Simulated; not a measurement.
Method: DFT PBE, scalar-relativistic, plane waves, PAW. All cells share a 420 eV cutoff and Γ-centred k meshes spaced about 0.3 Å⁻¹ or finer (0.25 for metals, 2π included). No spin polarisation.

Relaxed forms of ScGa₂As₃:

Cell 1.

```cif
data_structure
_symmetry_space_group_name_H-M 'Cmc2_1'
_symmetry_Int_Tables_number 36
_cell_length_a 12.6086
_cell_length_b 7.2764
_cell_length_c 6.6523
_cell_angle_alpha 90.000
_cell_angle_beta 90.000
_cell_angle_gamma 90.000
_cell_volume 610.32
loop_
_atom_site_label
_atom_site_type_symbol
_atom_site_symmetry_multiplicity
_atom_site_Wyckoff_symbol
_atom_site_fract_x
_atom_site_fract_y
_atom_site_fract_z
_atom_site_occupancy
Sc1 Sc 4 a 0.00000 0.83348 0.49297 1
Ga1 Ga 8 b 0.82987 0.33693 0.50283 1
As1 As 8 b 0.67513 0.15878 0.37684 1
As2 As 4 a 0.00000 0.18700 0.39269 1
```

Cell 2.

```cif
data_structure
_symmetry_space_group_name_H-M 'P-3m1'
_symmetry_Int_Tables_number 164
_cell_length_a 3.8432
_cell_length_b 3.8432
_cell_length_c 9.4264
_cell_angle_alpha 90.000
_cell_angle_beta 90.000
_cell_angle_gamma 120.000
_cell_volume 120.58
loop_
_atom_site_label
_atom_site_type_symbol
_atom_site_symmetry_multiplicity
_atom_site_Wyckoff_symbol
_atom_site_fract_x
_atom_site_fract_y
_atom_site_fract_z
_atom_site_occupancy
Sc1 Sc 1 a 0.00000 0.00000 0.00000 1
Ga1 Ga 2 d 0.66667 0.33333 0.66667 1
As1 As 2 d 0.33333 0.66667 0.82590 1
As2 As 1 b 0.00000 0.00000 0.50000 1
```

Cell 3.

```cif
data_structure
_symmetry_space_group_name_H-M 'Imm2'
_symmetry_Int_Tables_number 44
_cell_length_a 4.1060
_cell_length_b 12.5588
_cell_length_c 5.9354
_cell_angle_alpha 90.000
_cell_angle_beta 90.000
_cell_angle_gamma 90.000
_cell_volume 306.06
loop_
_atom_site_label
_atom_site_type_symbol
_atom_site_symmetry_multiplicity
_atom_site_Wyckoff_symbol
_atom_site_fract_x
_atom_site_fract_y
_atom_site_fract_z
_atom_site_occupancy
Sc1 Sc 2 a 0.00000 0.00000 0.00077 1
Ga1 Ga 4 d 0.50000 0.16997 0.49711 1
As1 As 4 d 0.50000 0.32681 0.23950 1
As2 As 2 b 0.50000 0.00000 0.27602 1
```

Question: How do gap and energy differ between these forms?

Answer: Gaps on the mesh: 1.30 eV for cell 1, 1.13 eV for cell 3, none for cell 2. Lowest in energy is cell 1; cell 3 lies 9 meV/atom higher and cell 2 lies 105 meV/atom higher. The lowest form also has the widest gap. Counting As atoms around Ga and Sc (those within 1.25 times the shortest such distance or 1.15 times the sum of covalent radii): cell 1 (Cmc2_1, 25.4 Å³/atom) has Sc 4, Ga 4; cell 2 (P-3m1, 20.1 Å³/atom) has Sc 6, Ga 6; cell 3 (Imm2, 25.5 Å³/atom) has Sc 4, Ga 4.

Gaps are read on each cell's k mesh and can be smaller between its points; Kohn–Sham gaps at this level usually fall short of measured ones, and a small gap can close altogether. Trial moments fell under 0.15 μB along the way in P-3m1; another start might hold them. With atoms moved at random, cell 1 came back. Cell 2 and cell 3 had no clear such test and can be saddle points. Some structure types and database cells were kept out of the candidates from the start, so a known form may be missing.

Wall-clock times, where recorded: PBE single point (6 atoms), 14 s; PBE cell relaxation (3 runs, 6 to 12 atoms), 88 s to 6.1 min each. They ran on one thread of Intel Xeon Platinum 8488C (Sapphire Rapids). Launch command: `dft run input.yaml --threads 1 --pin off --max-ram 2560MiB --backend cpu --events-out ev --progress --plain --runs-dir out`. Each time covers all that its run computed. The hosts were shared, so the times are rough. The program was a development build.
